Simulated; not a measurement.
Pd3PtSe8: rattling a relaxed structure

The structure comes from a generated guess, relaxed at this level; another structure or a mixture of phases may lie lower.

Level of theory: DFT PBE, scalar-relativistic, plane waves, PAW. Plane waves to 420 eV, a k mesh through Γ of 12×12×2 on the computed 12-atom cell and Gaussian smearing (0.10 eV); no spin polarisation.

The cell below (12 atoms, space group P-3m1 (No. 164)) is relaxed within its symmetry.

```xyz
12
Lattice="3.7982 0.0000 0.0000 -1.8991 3.2894 0.0000 0.0000 0.0000 20.0940" Properties=species:S:1:pos:R:3 pbc="T T T"
Pd    0.0000    0.0000   14.9873
Pd    0.0000    0.0000    5.1067
Pd    0.0000    0.0000   10.0470
Pt    0.0000    0.0000    0.0000
Se    1.8991    1.0965   18.8059
Se    1.8991    1.0965    3.8258
Se    1.8991    1.0965    8.7536
Se    1.8991    1.0965   13.6932
Se    0.0000    2.1929   16.2681
Se    0.0000    2.1929    1.2881
Se    0.0000    2.1929    6.4007
Se    0.0000    2.1929   11.3404
```

For the test it was strained at random (σ = 1.5 % a component), the atoms were moved at random (σ = 0.05 Å), and all was relaxed again on a coarse 6×6×1 mesh (in the run’s order of axes) with 0.20 eV smearing, with no symmetry imposed.

Weakly bound directions are ill-defined at this level, which has no dispersion term. These runs have no spin–orbit coupling, which can matter for Pt.

Task: Is the structure stable against such a distortion?

Result: It returns, within 1 meV/atom of the unmoved cell on that mesh and with the same symmetry when read at 0.1 Å (P1 at 0.01 Å, so small strains and shifts remain). So it is stable against the distortions that fit this cell and that this random move excites. Modes that don't fit the cell aren't tested.

Wall times with 12 atoms in the input, where recorded: PBE single point, 12 s; PBE cell relaxation (2 runs), 2.7 to 3.7 min each. They ran on 4 threads of Intel Xeon at 2.5 GHz (Skylake/Cascade Lake). Launch command: `dft run input.yaml --threads 4 --pin off --max-ram 8192MiB --backend cpu --events-out ev --progress --plain --runs-dir out`. The times give a sense of scale, and aren't a controlled comparison. The hosts were shared, and the program was a development build.
